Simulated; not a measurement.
Method: DFT PBE, scalar-relativistic, plane waves, PAW, and for the lanthanide a 4f-in-core norm-conserving potential. All cells share a 690 eV cutoff and Γ-centred k meshes spaced about 0.3 Å⁻¹ or finer (0.25 for metals, 2π included). No spin polarisation.

Temperature and zero-point effects are left out.

Two forms of SmZn₃I₂ were relaxed alike.

A.

```
Sm Zn I
1.0
     4.19430    0.00000    0.00000
     0.00000    4.67693    0.00000
     0.00000    0.00000    9.39856
Sm Zn I
1 3 2
Direct
  0.00000 0.50000 0.66647
  0.50000 0.50000 0.16709
  0.50000 0.50000 0.89840
  0.00000 0.50000 0.33265
  0.00000 0.00000 0.90251
  0.50000 0.00000 0.53287
```

B.

```
Sm Zn I
1.0
     2.90751    1.67865    5.30785
    -2.90751    1.67865    5.30785
     0.00000   -3.35731    5.30785
Sm Zn I
1 3 2
Direct
  0.00000 0.00000 0.00000
  0.00000 0.50000 0.00000
  0.50000 0.00000 0.00000
  0.00000 0.00000 0.50000
  0.62977 0.62977 0.62977
  0.37023 0.37023 0.37023
```

**Question.** Which is lower in energy, and by how much?

**Answer.** B is lower, by 38 meV/atom. A has space group Pmm2 (No. 25), 30.7 Å³/atom and no gap on its mesh; B has space group R-3m (No. 166), 25.9 Å³/atom and no gap. Counting I atoms around Sm and Zn (those within 1.25 times the shortest such distance or 1.15 times the sum of covalent radii, 1.27 where that leaves under three; the shortest distance is added where it exceeds 1.18 times the sum of covalent radii; a slash parts the counts of unlike sites), A has Sm 6, Zn 4 from 3.1 Å/4 from 3.7 Å/6 from 4.0 Å and B has Sm 6, Zn 6 from 3.6 Å. The denser one is the lower, and pressure would at first widen the difference. Both come from trial cells of a structure search, whose lowest cell (P-3m1, 31.7 Å³/atom) lies 200 meV/atom below the lower of the two.

Spin–orbit coupling, which can matter for I, is left out. In Pmm2, R-3m an odd number of valence electrons (the lanthanide is held trivalent, its 4f shell in the core) allows no gap without spin; another valence of the lanthanide, a larger cell or a magnetic state could open one. Cells relaxed within their symmetry can be saddle points. Some types were kept out of the candidates beforehand, so the set may lack a known form.

The lanthanide is trivalent by construction, without f bands, f moments or other valences.

Timing: 3 of the runs behind this (PBE cell relaxation; inputs of 6 atoms) needed 1.7 to 13 min of wall time each, on one thread of Intel Xeon 6975P-C (Granite Rapids). Launch command: `dft run input.yaml --threads 1 --pin off --max-ram 2816MiB --backend cpu --events-out ev --progress --plain --runs-dir out`. The hosts were shared, so the times are rough. The program was a development build.
